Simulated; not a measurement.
**CsCoF3, perovskite type: one run, from forces to fields**

The system is CsCoF3, perovskite type, a known structure type filled with other elements, at an estimated volume. Wanted, at the geometry given: whether it is a metal or has a gap, how the charge is shared and how far the cell is from equilibrium.

All numbers below are computed with an electronic-structure code (DFT, PBE, with U_eff = 2.27 eV on Co d, collinear spin, plane waves, PAW).

## Step 1: Geometry

Symmetry: Pm-3m, No. 221, cubic system. The conventional cell has a = 4.139 Å, b = 4.139 Å, c = 4.139 Å, α = 90.00°, β = 90.00°, γ = 90.00°. Around Co (site symmetry m-3m) lie 6 F at 2.07 Å. Around F (site symmetry 4/mmm) lie 2 Co at 2.07 Å and 4 Cs at 2.93 Å. Cs (site symmetry m-3m) has 12 F at 2.93 Å as nearest neighbours.

In its conventional cell, by symmetry (the run takes the cell typed in the input):

```cif
data_structure
_symmetry_space_group_name_H-M 'Pm-3m'
_symmetry_Int_Tables_number 221
_cell_length_a 4.1393
_cell_length_b 4.1393
_cell_length_c 4.1393
_cell_angle_alpha 90.000
_cell_angle_beta 90.000
_cell_angle_gamma 90.000
_cell_volume 70.92
loop_
_atom_site_label
_atom_site_type_symbol
_atom_site_symmetry_multiplicity
_atom_site_Wyckoff_symbol
_atom_site_fract_x
_atom_site_fract_y
_atom_site_fract_z
_atom_site_occupancy
Co1 Co 1 a 0.00000 0.00000 0.00000 1
F1 F 3 d 0.50000 0.00000 0.00000 1
Cs1 Cs 1 b 0.50000 0.50000 0.50000 1
```

The run starts from a saved solution of this cell (checkpoint.read), perhaps found on another mesh. Its moments: Co1 up. Earlier runs from 5 starts met 2 states, and this was the lowest.

## Step 2: The calculation

input.yaml reads:

```yaml
crystal:
  lattice:
    - [4.13927496, 0.0, 0.0]
    - [0.0, 4.13927496, 0.0]
    - [0.0, 0.0, 4.13927496]
  atoms:
    - { symbol: Co, position: [0.0, 0.0, 0.0], spin: 3.0 }
    - { symbol: F, position: [0.5, 0.0, 0.0] }
    - { symbol: F, position: [0.0, 0.5, 0.0] }
    - { symbol: F, position: [0.0, 0.0, 0.5] }
    - { symbol: Cs, position: [0.5, 0.5, 0.5] }
  symmetry: { detect: false, time_reversal: true }
kpoints:
  mp_grid: { grid: [6, 6, 6], shift: [0, 0, 0] }
  band_path:
    path:
      - [0.0, 0.0, 0.0]
      - [0.0, 0.5, 0.0]
      - [0.5, 0.5, 0.0]
      - [0.0, 0.0, 0.0]
      - [0.5, 0.5, 0.5]
      - [0.0, 0.5, 0.0]
      - [0.5, 0.5, 0.5]
      - [0.5, 0.5, 0.0]
    npoints: 8
magnetization:
  spin_polarized: true
scf:
  occupations: { method: fermi_dirac, width: 0.0343 }
  lower_state_search: "off"
  max_iter: 200
hamiltonian:
  pseudopotentials: { kind: paw }
  xc: pbe
  hubbard:
    projectors: all-electron-ortho-atomic
    sites: [{ species: Co, l: d, u_eff: 2.27 }]
basis:
  ecutwfc: 420
  fft_grid_basis: typed
output:
  forces: true
  stress: true
  eigenvalues: true
  bader: true
  populations: true
  elf: true
  write_potential: true
  volumetric_format: npy
  dos:
    e_range: [-12, 8]
    de: 0.05
    projected: { site_lists: { Co: [Co], Cs: [Cs], F: [F] } }
checkpoint:
  read: saved_state
```

What it wrote:

```text
[... 1 line left out ...]
Warning: RAYON_NUM_THREADS=1 ignored (pool sized by the plan → 1); use --threads N
Co: projections on atomic orbitals take those of the free atom [Ne] 3s2 3p6 3d7 4s2, of charge +0.00 (hamiltonian.pseudopotentials.projection_atoms); the dataset's partial waves leave at most 1.4e-6 of an orbital's norm unspanned inside its sphere
F: projections on atomic orbitals take those of the free atom [He] 2s2 2p5, of charge +0.00 (hamiltonian.pseudopotentials.projection_atoms); the dataset's partial waves leave at most 1.6e-8 of an orbital's norm unspanned inside its sphere
Cs: projections on atomic orbitals take those of the free atom [Kr 4d10] 5s2 5p6 6s1, of charge +0.00 (hamiltonian.pseudopotentials.projection_atoms); the dataset's partial waves leave at most 8.5e-6 of an orbital's norm unspanned inside its sphere
Engine: dft, x86_64-unknown-linux-gnu
Pseudopotentials: kind: paw
Pseudopotential: Co, paw, valence charge 17, recommended cutoff 420 eV (normal), Co.paw
Pseudopotential: F, paw, valence charge 7, recommended cutoff 420 eV (normal), F.paw
Pseudopotential: Cs, paw, valence charge 9, recommended cutoff 420 eV (normal), Cs.paw
Functional definition: PBE
  parameter kappa = 0.804
  parameter beta = 0.06672455060314922
  exchange = pbe_x(kappa = kappa, mu = beta*pi^2/3)
  correlation = pbe_c(beta = beta)
Crystal: 5 atoms, lattice volume = 70.921 Å³
Basis set: ecut = 420 eV, 1357 PW (Γ), exchange–correlation on 60×60×60 points (8 copies of the dense FFT grid, shifted against one another)
Bands: 30, of which v1, the nominal top of the filled ones, is band 24 counted from 1 (23 counted from 0)
Symmetry: 1 space group operations
k-points: 112 of 216 (time reversal used)
Non-local potential: Co, projectors of the file, l = 0: 3, l = 1: 2, l = 2: 3, l = 3: 1
Non-local potential: F, projectors of the file, l = 0: 2, l = 1: 2, l = 2: 1
Non-local potential: Cs, projectors of the file, l = 0: 3, l = 1: 2, l = 2: 2, l = 3: 2
PAW form: soft (Blöchl's): semilocal exchange-correlation on the pseudo side does not see the compensation charge
PAW one-centre angular grid: Co, 590 points (default); XC on 64 Gauss nodes
PAW one-centre angular grid: F, 110 points (default); XC on 64 Gauss nodes
PAW one-centre angular grid: Cs, 194 points (default); XC on 64 Gauss nodes
Initial density: read from a saved state, or passed on in memory by an earlier SCF of this step, an earlier step, the calling program or the single point that the run made first
Starting moments: Σ|m| = 3 μB on 1 of 5 sites; this step starts from the density that it was given
Initial wavefunctions: pseudopotential atomic-orbital guess
Functional: x = pbe(κ = 0.804, μ = 0.2195149727645171), c = pbe(β = 0.06672455060314922)
iter 1 solved again at ethr=5.01e-5 eV; its pass at ethr=3.10e-3 eV (dr2=2.36e-2 eV) is discarded
SCF iter   1: F=—  HF=-13223.112199 eV  |F-HF|=—  |Δ(HF+E_count)|=         —  Δρ=2.14e-2 (↑5.35e-3 ↓2.14e-2)  dr2=2.35e-2  dr2_m=6.82e-2  M=3.000 μB ∫|m|=3.070 μB  β_m=1.00  ethr=5.01e-5  ⟨swp⟩=2.1  Hψ=38691  notcnv=0
preconditioner: auto → Resta (q_TF=auto, 2.547 Å⁻¹)  ε∞=4.5  [insulator: Δε(μ)=1.965 eV  Ē_g=14.693 eV  σ=0.034 eV  W_gap=1.00  n_scr=18 (ndim 8)  ℏωp=27.5 eV  f_vac=0.022  D(μ)=0.00/eV (n_scr^D=0)  ε∞_Penn≈4.5]
spin=Collinear: Resta preconditioning applied to the charge; magnetization (m = ρ↑ − ρ↓) channel mixes plain (no charge-response kernel on spin).
SCF iter   2: F=—  HF=-13223.431851 eV  |F-HF|=—  |Δ(HF+E_count)|=   3.20e-1  Δρ=8.71e-3 (↑8.71e-3 ↓8.08e-3)  dr2=1.20e-2  dr2_m=6.15e-4  M=3.000 μB ∫|m|=3.025 μB  β_m=1.00  ethr=5.01e-5  ⟨swp⟩=3.3  Hψ=14072  notcnv=0
SCF iter   3: F=—  HF=-13223.680963 eV  |F-HF|=—  |Δ(HF+E_count)|=   2.49e-1  Δρ=8.79e-4 (↑8.79e-4 ↓7.41e-4)  dr2=7.00e-4  dr2_m=1.06e-5  M=3.000 μB ∫|m|=3.023 μB  β_m=1.00  ethr=2.56e-5  ⟨swp⟩=2.0  Hψ=12544  notcnv=0
SCF iter   4: F=—  HF=-13223.682426 eV  |F-HF|=—  |Δ(HF+E_count)|=   1.46e-3  Δρ=4.57e-4 (↑4.57e-4 ↓4.16e-4)  dr2=2.66e-4  dr2_m=1.30e-6  M=3.000 μB ∫|m|=3.023 μB  β_m=1.00  ethr=1.49e-6  ⟨swp⟩=2.4  Hψ=10565  notcnv=0
SCF iter   5: F=—  HF=-13223.682506 eV  |F-HF|=—  |Δ(HF+E_count)|=   7.94e-5  Δρ=1.54e-4 (↑1.54e-4 ↓1.54e-4)  dr2=2.76e-5  dr2_m=4.01e-7  M=3.000 μB ∫|m|=3.023 μB  β_m=1.00  ethr=5.65e-7  ⟨swp⟩=2.5  Hψ=10869  notcnv=0
SCF iter   6: F=—  HF=-13223.682553 eV  |F-HF|=—  |Δ(HF+E_count)|=   4.79e-5  Δρ=4.12e-5 (↑4.12e-5 ↓3.87e-5)  dr2=2.97e-6  dr2_m=9.15e-9  M=3.000 μB ∫|m|=3.023 μB  β_m=0.30  ethr=5.87e-8  ⟨swp⟩=2.2  Hψ=10751  notcnv=0
SCF iter   7: F=—  HF=-13223.682556 eV  |F-HF|=—  |Δ(HF+E_count)|=   3.01e-6  Δρ=2.32e-5 (↑2.32e-5 ↓2.15e-5)  dr2=1.36e-6  dr2_m=9.17e-9  M=3.000 μB ∫|m|=3.023 μB  β_m=0.30  ethr=6.32e-9  ⟨swp⟩=2.5  Hψ=10409  notcnv=0
Mixer restart at iter 7: flushing history
spin-set hold released at iteration 7 (site moments contracting): the magnetisation degrees of freedom join the quasi-Newton model from the next iteration; the mixer history was flushed
SCF iter   8: F=—  HF=-13223.682557 eV  |F-HF|=—  |Δ(HF+E_count)|=   1.97e-7  Δρ=1.42e-5 (↑1.42e-5 ↓1.38e-5)  dr2=6.17e-7  dr2_m=9.88e-9  M=3.000 μB ∫|m|=3.023 μB  β_m=0.60  ethr=2.89e-9  ⟨swp⟩=1.5  Hψ=7685  notcnv=0
SCF iter   9: F=—  HF=-13223.682557 eV  |F-HF|=—  |Δ(HF+E_count)|=   4.55e-7  Δρ=1.14e-5 (↑6.87e-6 ↓1.14e-5)  dr2=1.37e-7  dr2_m=1.56e-8  M=3.000 μB ∫|m|=3.023 μB  β_m=0.73  ethr=1.31e-9  ⟨swp⟩=2.5  Hψ=10677  notcnv=0
iter 10 met the thresholds in force, and the SCF goes on: an eigenvalue changes by 0.71 meV, over its tolerance of 0.50 meV (output.eigenvalues, Limitations)
SCF iter  10: F=-13223.682557 eV  HF=-13223.682557 eV  |F-HF|=1.10e-8  |Δ(HF+E_count)|=   7.30e-8  Δρ=6.05e-6 (↑3.61e-6 ↓6.05e-6)  dr2=1.79e-8  dr2_m=4.49e-9  M=3.000 μB ∫|m|=3.023 μB  β_m=0.80  ethr=2.13e-10  ⟨swp⟩=7.7  Hψ=40846  notcnv=0
iter 11 met the thresholds in force, and the SCF goes on: an eigenvalue changes by 0.67 meV, over its tolerance of 0.50 meV (output.eigenvalues, Limitations)
SCF iter  11: F=-13223.682557 eV  HF=-13223.682557 eV  |F-HF|=1.14e-8  |Δ(HF+E_count)|=   5.16e-9  Δρ=2.71e-6 (↑2.71e-6 ↓2.67e-6)  dr2=9.26e-9  dr2_m=4.90e-10  M=3.000 μB ∫|m|=3.023 μB  β_m=1.00  ethr=3.81e-11  ⟨swp⟩=5.0  Hψ=38117  notcnv=0
Mixer restart at iter 11: flushing history
SCF iter  12: F=-13223.682557 eV  HF=-13223.682557 eV  |F-HF|=5.61e-8  |Δ(HF+E_count)|=   1.43e-8  Δρ=6.00e-6 (↑6.00e-6 ↓5.57e-6)  dr2=4.90e-8  dr2_m=2.64e-10  M=3.000 μB ∫|m|=3.023 μB  ethr=1.97e-11  ⟨swp⟩=5.1  Hψ=38256  notcnv=0
SCF 1 converged in 12 iterations: F = -13223.682557 eV  dr2 = 4.90e-8
NSCF: frozen V_eff on 57 k-points
SCF converged after 12 iterations
an eigenvalue changed by more than its tolerance at an iteration that met the thresholds in force, so the SCF went on 2 times, its first undamped step at iteration 11: the last check found none over its tolerance
Magnetization: 3.0000 μB (25.0000 up, 22.0000 down)
Absolute magnetization: 3.0202 μB (∫|ρ↑−ρ↓|, with the PAW one-centre terms)
Spin contamination: 0.0027 ħ² per cell (⟨S²⟩ above its minimum at these occupations)
Per-site moments (μB) at R_I (Å): [(2.620176862456103, 0.8537254605), (0.0629541681074953, 0.8537254605), (0.06295421507417927, 0.8537254605), (0.06295422500549652, 0.8537254605), (-0.0003064443840240943, 1.207350124782316)]
Free energy (F): -13223.682557 eV
Harris-Foulkes:  -13223.682557 eV  (|F-HF|=5.61e-8)
Internal energy: -13223.682557 eV  (E = F + TS)
E sigma→0 (E₀):  -13223.682557 eV
Fermi energy:    8.449348 eV
--- Per-component energies (eV) ---
  E_band       = -470.232178
  E_kinetic    = 1206.917536
  E_local      = -6185.619006  (includes V_loc(G=0)·N_el)
  E_nonlocal   = 719.331146
  E_hartree    = 2572.309942
  E_xc         = -570.568332
  E_vxc        = -635.533057  (∫ρ·V_xc dr)
  E_hubbard    = 0.263282  (on-site DFT+U / exact-exchange correction)
  E_vhub       = -7.668516  (the Hubbard potential's part of the band-sum identity)
  E_paw        = -7187.971659  (= ΣΔE_a)
  E_vpaw       = -712.304045  (= ΣTr[D̂ρ^β])
  E_aug_tail   = 0.006427  (compensation charges beyond the density's cutoff)
  E_ewald      = -3778.351895
  E_smearing   = -0.000000  (= −TS)
  E_closure    = -0.000000  (closes the sum)
  Σ components = -13223.682557   (vs F -13223.682557, Δ=0.00e0)
--- Forces (eV/Å), atoms counted from 1 ---
  atom   1  Co    -0.00000001     0.00000001    -0.00000001
  atom   2  F      0.00000000    -0.00000000     0.00000000
  atom   3  F      0.00000001     0.00000000     0.00000000
  atom   4  F      0.00000000     0.00000000    -0.00000001
  atom   5  Cs    -0.00000000    -0.00000000     0.00000001
  max |Σ_I F_I| component: 1.21e-8 eV/Å
--- Stress (GPa, compression-positive) ---
        9.569844       0.033849       0.033870
        0.033871       9.569848       0.033858
        0.033856       0.033879       9.569855
  P = ⅓ Tr σ = 9.5698 GPa (95.698 kbar)
--- Band table (eV; the first three rows and the last of 224) ---
[... 4 lines left out ...]
Occupation matrices written to <dir>
--- Löwdin populations: 5 sites ---
  site symbol       q [e]    m [muB]
     0     Co     15.6285     2.7616
     1      F      7.6791     0.0767
     2      F      7.6791     0.0767
     3      F      7.6791     0.0767
     4     Cs      8.1360     0.0012
  spilling = 0.004218 (of n_electrons = 47.000000)
--- Bader charges: 5 sites ---
  site symbol  charge [e]  shift [e]    m [muB]
     0     Co      1.4836     0.0015     2.7712
     1      F     -0.7938     0.0005     0.0768
     2      F     -0.7938     0.0005     0.0768
     3      F     -0.7938     0.0005     0.0768
     4     Cs      0.8979     0.0000    -0.0016
  estimated error of the sums over rays = 3.6e-4 e
```

Run time: 73 s. Hardware: 1 thread of an x86-64 CPU, shared host; peak memory 0.77 GiB.

## Step 3: Forces on the atoms, stress on the cell

All forces vanish by the symmetry of the sites.

Diagonalising the stress gives 9.54, 9.54, 9.64 GPa, so P = 9.57 GPa (positive in compression).

## Step 4: Bands along the path

Levels near the valence-band top on the mesh at the path's corners (eV):

| point | band 24 up | band 25 up | band 26 up | band 21 down | band 22 down | band 23 down | band 24 down |
| --- | --- | --- | --- | --- | --- | --- | --- |
| Γ | -2.18 | -2.18 | 4.16 | -1.07 | -1.07 | 1.97 | 2.67 |
| X | -1.60 | -1.54 | 6.97 | -0.79 | -0.45 | 2.28 | 2.71 |
| M | -1.56 | -0.23 | 7.04 | -0.34 | -0.26 | 2.48 | 2.90 |
| Γ | -2.18 | -2.18 | 4.16 | -1.07 | -1.07 | 1.97 | 2.67 |
| R | -0.22 | -0.22 | 6.81 | 0.00 | 0.00 | 2.65 | 4.16 |
| X | -1.60 | -1.54 | 6.97 | -0.79 | -0.45 | 2.28 | 2.71 |
| R | -0.22 | -0.22 | 6.81 | 0.00 | 0.00 | 2.65 | 4.16 |
| M | -1.56 | -0.23 | 7.04 | -0.34 | -0.26 | 2.48 | 2.90 |

The same bands between the corners:

```
distance (1/Å)  band 24 up  band 25 up  band 26 up  band 21 down
          0.00       -2.18       -2.18        4.16         -1.07
          0.19       -2.20       -2.12        4.46         -1.01
          0.38       -2.00       -1.89        5.25         -0.91
          0.57       -1.68       -1.66        6.26         -0.82
          0.76       -1.60       -1.54        6.97         -0.79
          0.95       -1.61       -1.34        7.01         -0.71
          1.14       -1.62       -0.85        7.08         -0.54
          1.33       -1.59       -0.40        7.07         -0.39
          1.52       -1.56       -0.23        7.04         -0.34
          1.79       -1.64       -0.56        6.99         -0.42
          2.05       -1.87       -1.35        6.02         -0.65
          2.32       -2.14       -2.06        4.74         -0.92
          2.59       -2.18       -2.18        4.16         -1.07
          2.92       -2.01       -2.01        4.98         -0.86
          3.25       -1.39       -1.39        6.45         -0.46
          3.58       -0.58       -0.58        7.01         -0.13
          3.91       -0.22       -0.22        6.81          0.00
          4.17       -0.58       -0.35        7.00         -0.10
          4.44       -1.37       -0.72        7.15         -0.36
          4.71       -1.56       -1.23        7.05         -0.66
          4.98       -1.60       -1.54        6.97         -0.79
          5.25       -1.56       -1.23        7.05         -0.66
          5.52       -1.37       -0.72        7.15         -0.36
          5.78       -0.58       -0.35        7.00         -0.10
          6.05       -0.22       -0.22        6.81          0.00
          6.24       -0.47       -0.23        6.90         -0.05
          6.43       -1.13       -0.23        6.97         -0.17
          6.62       -1.49       -0.23        7.02         -0.29
          6.81       -1.56       -0.23        7.04         -0.34
```

## Step 5: States by energy

States per cell by energy window, from dos.tsv and pdos.tsv (tetrahedra; eV from the Fermi level):

| from | to | total | up | down | Co d | Cs p | F p |
| --- | --- | --- | --- | --- | --- | --- | --- |
| -9.0 | -8.0 | 0.08 | 0.06 | 0.01 | 0.01 | 0.05 | 0.02 |
| -8.0 | -7.0 | 4.93 | 2.75 | 2.18 | 0.27 | 2.93 | 1.56 |
| -7.0 | -6.0 | 3.95 | 2.39 | 1.56 | 0.61 | 1.36 | 1.80 |
| -6.0 | -5.0 | 4.23 | 1.89 | 2.34 | 0.82 | 0.36 | 2.95 |
| -5.0 | -4.0 | 4.97 | 2.56 | 2.41 | 1.02 | 0.45 | 3.41 |
| -4.0 | -3.0 | 7.58 | 4.07 | 3.50 | 1.04 | 0.70 | 5.74 |
| -3.0 | -2.0 | 2.68 | 2.68 | 0.00 | 1.45 | 0.07 | 1.12 |
| -2.0 | -1.0 | 2.61 | 0.61 | 2.00 | 1.97 | 0.00 | 0.61 |
| -1.0 | 0.0 | 0.00 | 0.00 | 0.00 | 0.00 | 0.00 | 0.00 |
| 0.0 | 1.0 | 0.00 | 0.00 | 0.00 | 0.00 | 0.00 | 0.00 |
| 1.0 | 2.0 | 1.50 | 0.00 | 1.50 | 1.43 | 0.00 | 0.06 |
| 2.0 | 3.0 | 1.38 | 0.00 | 1.38 | 1.20 | 0.00 | 0.13 |
| 3.0 | 4.0 | 0.14 | 0.03 | 0.12 | 0.10 | 0.00 | 0.02 |
| 4.0 | 5.0 | 0.20 | 0.13 | 0.07 | 0.00 | 0.01 | 0.01 |

On the mesh the valence top lies at -1.00 eV and the conduction bottom at 0.97 eV on this scale.

## Step 6: Who holds the electrons, and the spin

Gathered by element (positive charge: electrons given up): Löwdin charges also hold the electrons that the projection spills.

| element | atoms | Bader charge (e) | Bader volume (Å³) | Löwdin charge (e) | Bader moment, size (μB) |
| --- | --- | --- | --- | --- | --- |
| Co | 1 | +1.48 | 9.2 | +1.37 | 2.77 |
| F | 3 | -0.79 | 12.0 | -0.68 | 0.08 |
| Cs | 1 | +0.90 | 25.7 | +0.87 | 0.00 |

The Löwdin projection spills 0.4 % of the electrons and depends on the orbitals chosen; where it disagrees with Bader's partition, neither is an observable.

Eigenvalues of the corrected shells' occupation matrices:

| atom | shell | spin | eigenvalues |
| --- | --- | --- | --- |
| Co1 | d | up | 1.00 1.00 1.00 1.00 1.00 |
| Co1 | d | down | 0.04 0.10 0.10 1.00 1.00 |

The main site moments: Co1 up.

## Step 7: Fields in real space

Maps in the plane spanned by b and c at height 0.000 along a (axes of the input's cell), one cell: b runs left to right (13 points from zero), c bottom to top (13 points), 90° apart. Inside the augmentation spheres the fields are the smooth ones.

Valence density. Values in e/Å³, 13 rows by 13 columns:
```
21.90  9.93  1.60  0.34  0.57  2.37  7.27  7.28  2.37  0.58  0.36  1.76 10.20
 2.55  1.60  0.48  0.19  0.26  0.70  1.47  1.47  0.70  0.27  0.20  0.55  1.76
 0.44  0.34  0.19  0.10  0.10  0.18  0.28  0.28  0.18  0.11  0.11  0.20  0.36
 0.78  0.57  0.26  0.10  0.06  0.06  0.07  0.07  0.06  0.06  0.11  0.27  0.58
 3.99  2.37  0.70  0.18  0.06  0.03  0.03  0.03  0.03  0.06  0.18  0.70  2.37
12.10  7.27  1.47  0.28  0.07  0.03  0.03  0.03  0.03  0.07  0.28  1.47  7.28
12.10  7.28  1.47  0.28  0.07  0.03  0.03  0.03  0.03  0.07  0.28  1.47  7.27
 3.99  2.37  0.70  0.18  0.06  0.03  0.03  0.03  0.03  0.06  0.18  0.70  2.37
 0.78  0.58  0.27  0.11  0.06  0.06  0.07  0.07  0.06  0.06  0.10  0.26  0.57
 0.44  0.36  0.20  0.11  0.11  0.18  0.28  0.28  0.18  0.10  0.10  0.19  0.34
 2.55  1.76  0.55  0.20  0.27  0.70  1.47  1.47  0.70  0.26  0.19  0.48  1.60
21.90 10.20  1.76  0.36  0.58  2.37  7.28  7.27  2.37  0.57  0.34  1.60  9.93
57.30 21.90  2.55  0.44  0.78  3.99 12.10 12.10  3.99  0.78  0.44  2.55 21.90
```

Spin density. Values in e/Å³, 13 rows by 13 columns:
```
 4.33  1.64  0.47  0.08  0.01  0.03  0.08  0.06  0.03  0.01  0.06  0.31  1.39
 0.83  0.47  0.13  0.03  0.00  0.00  0.01  0.01  0.00  0.00  0.02  0.06  0.31
 0.12  0.08  0.03  0.01  0.00  0.00  0.00  0.00  0.00  0.00  0.00  0.02  0.06
 0.01  0.01  0.00  0.00  0.00  0.00  0.00  0.00  0.00  0.00  0.00  0.00  0.01
 0.08  0.03  0.00  0.00  0.00  0.00  0.00  0.00  0.00  0.00  0.00  0.00  0.03
 0.23  0.08  0.01  0.00  0.00  0.00  0.00  0.00  0.00  0.00  0.00  0.01  0.06
 0.23  0.06  0.01  0.00  0.00  0.00  0.00  0.00  0.00  0.00  0.00  0.01  0.08
 0.08  0.03  0.00  0.00  0.00  0.00  0.00  0.00  0.00  0.00  0.00  0.00  0.03
 0.01  0.01  0.00  0.00  0.00  0.00  0.00  0.00  0.00  0.00  0.00  0.00  0.01
 0.12  0.06  0.02  0.00  0.00  0.00  0.00  0.00  0.00  0.00  0.01  0.03  0.08
 0.83  0.31  0.06  0.02  0.00  0.00  0.01  0.01  0.00  0.00  0.03  0.13  0.47
 4.33  1.39  0.31  0.06  0.01  0.03  0.06  0.08  0.03  0.01  0.08  0.47  1.64
11.70  4.33  0.83  0.12  0.01  0.08  0.23  0.23  0.08  0.01  0.12  0.83  4.33
```

Atoms within 0.2 Å of the plane, in fractions of b and c: Co at (0.00, 0.00), F at (0.50, 0.00), F at (0.00, 0.50).

At the density minimum on some short contacts:

| contact | length (Å) | minimum at (fraction) | density (e/Å³) | ELF |
| --- | --- | --- | --- | --- |
| Co1–F2 | 2.070 | 0.50 | 0.403 | 0.09 |
| Cs5–F2 | 2.927 | 0.55 | 0.124 | 0.05 |

```
fraction  Co1–F2  Cs5–F2
     0.2    12.1    1.08
     0.3    2.85   0.982
     0.4    0.74   0.433
     0.5   0.403    0.16
     0.6   0.689   0.142
     0.7    1.84   0.451
     0.8    5.41    2.22
```

(Smooth valence density in e/Å³ at fractions of each contact.)

## Step 8: Summary of results

| quantity | value |
| --- | --- |
| largest force | 0.000 eV/Å |
| pressure | 9.6 GPa |
| gap (mesh and path) | 1.97 eV, indirect |
| least direct gap | 2.65 eV |
| gap on the mesh, spin up / down | 4.38 / 1.97 eV |
| Bader charges | Co +1.48, F -0.79, Cs +0.90 e |
| net moment | 3.00 μB per cell |
| largest moment | 2.77 μB on Co (Bader basin) |

The levels show a gap of 1.97 eV, with the least direct gap at 2.65 eV; within 0.7 eV of the edges the states project mainly on Co d (77 %) and F p (22 %) below and Co d (95 %) above. At the density minimum between Cs and F (2.93 Å) the ELF is 0.05 and the density 0.12 e/Å³, a closed-shell (ionic or weak) contact. Co loses most charge (+1.48 e on average) and F gains most (-0.79 e). Spin sits on Co (2.77 μB); with one magnetic atom in the cell, no antiferromagnetic order can form, so the run doesn't settle the real magnetic state.

Keep in mind: gaps of Fe, Co and Ni magnets can come out low on these datasets.
